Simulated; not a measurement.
Level of theory: DFT PBE, scalar-relativistic, plane waves, PAW. Cutoff 420 eV, Γ-centred meshes of about 0.25 Å⁻¹ or finer for metals and 0.3 Å⁻¹ for insulators (2π included), Gaussian smearing. Collinear spin where magnetic atoms keep a moment.

Temperature and zero-point effects are left out.

Two forms of Hf2TiO5 were relaxed alike.

A. (ferromagnetic moments up to 2.5 μB)

```xyz
8
Lattice="6.8267 0.0000 0.0000 -3.4134 5.9121 0.0000 0.0000 0.0000 4.1278" Properties=species:S:1:pos:R:3 pbc="T T T"
Hf    0.0000    3.9414    2.0639
Hf    3.4134    1.9707    2.0639
Ti    0.0000    0.0000    0.0000
O     0.0000    3.9414    0.0000
O     3.4134    1.9707    0.0000
O     3.4134    0.0000    2.0639
O    -1.7067    2.9561    2.0639
O     1.7067    2.9561    2.0639
```

B. (no moments)

```xyz
8
Lattice="2.7403 -4.3480 0.0000 2.7403 4.3480 0.0000 0.0000 0.0000 5.3111" Properties=species:S:1:pos:R:3 pbc="T T T"
Hf    1.3701   -2.1740    0.0000
Hf    1.3701    2.1740    0.0000
Ti    2.7403    0.0000    2.6555
O     2.7403   -1.3679    1.3189
O     2.7403    1.3679    1.3189
O     2.7403    1.3679    3.9922
O     2.7403   -1.3679    3.9922
O     0.0000    0.0000    2.6555
```

**Question.** Which form is favoured at zero pressure, and by what margin per atom?

**Answer.** B is lower, by 193 meV/atom. A has space group P6/mmm (No. 191), 20.8 Å³/atom and no gap on its mesh; B has space group Cmmm (No. 65), 15.8 Å³/atom and no gap. Counting O atoms around Hf and Ti (those within 1.25 times the shortest such distance or 1.15 times the sum of covalent radii; the shortest distance is added where it is long for a bond), A has Hf 5, Ti 18 from 3.9 Å and B has Hf 4, Ti 4. Their magnetic states differ too. The denser one is the lower, and pressure would at first widen the difference. In A, around Hf lie 5 O at 1.97–2.06 Å; Ti is surrounded by 18 O at 3.94–3.99 Å and 2 Ti at 4.13 Å; around O on a site of symmetry -6m2 lie 2 Hf at 2.06 Å, 6 O at 2.85 Å, 3 Ti at 3.94 Å, 3 O at 3.94 Å and 2 O at 4.13 Å; 1 more site not described. In B, around Hf lie 4 O at 2.07 Å and 2 Hf at 2.74 Å; around Ti lie 4 O at 1.91 Å and 2 O at 2.74 Å; around O on a site of symmetry m lie 1 Ti at 1.91 Å and 2 Hf at 2.07 Å; 1 more site not described. Both come from trial cells of a structure search, whose lowest cell (Pm, 11.3 Å³/atom) lies 0.46 eV/atom below the lower of the two.

These runs have no spin–orbit coupling, which can matter for Hf. In such compounds of Ti a zero gap at this level may well be an artefact, since no Hubbard U is applied. Another magnetic order may lie lower. Cells relaxed within their symmetry can be saddle points. Some structure types and database cells were kept out of the candidates from the start, so a known form may be missing.

B wins chiefly because it brings titanium into the oxide network. In A the nearest oxygen to Ti is 3.94 Å away, so the atom sits almost unbonded in a cage of the Hf–O framework, and the moments suggest that it keeps much of its d-shell. In B, four Ti–O contacts of 1.91 Å supply the missing ionic and covalent bonding. B is still poorly bonded, however: its remaining oxygen has only Ti neighbours at 2.74 Å, too far for normal bonds.

The composition also bears on the missing gaps. With both metals tetravalent, the cations would have more electrons to give than the oxide ions can take up, so some metal d states should stay occupied. Metallic behaviour is therefore plausible, though localisation of these electrons could still open a gap. The short Hf–Hf contacts in B probably hold part of this surplus in metal–metal bonds. The 193 meV/atom ranks two unfavourable arrangements, since a much lower cell was found, and doesn't identify the ground state.

Cost: 3 of the runs behind this (PBE cell relaxation; inputs of 8 atoms) took 1.8 to 9.4 min of wall time each, on one thread of Intel Xeon Platinum 8259CL (Skylake/Cascade Lake). Launch command: `dft run input.yaml --threads 1 --pin off --max-ram 2560MiB --backend cpu --events-out ev --progress --plain --runs-dir out`. The hosts were shared, and the program was a development build.
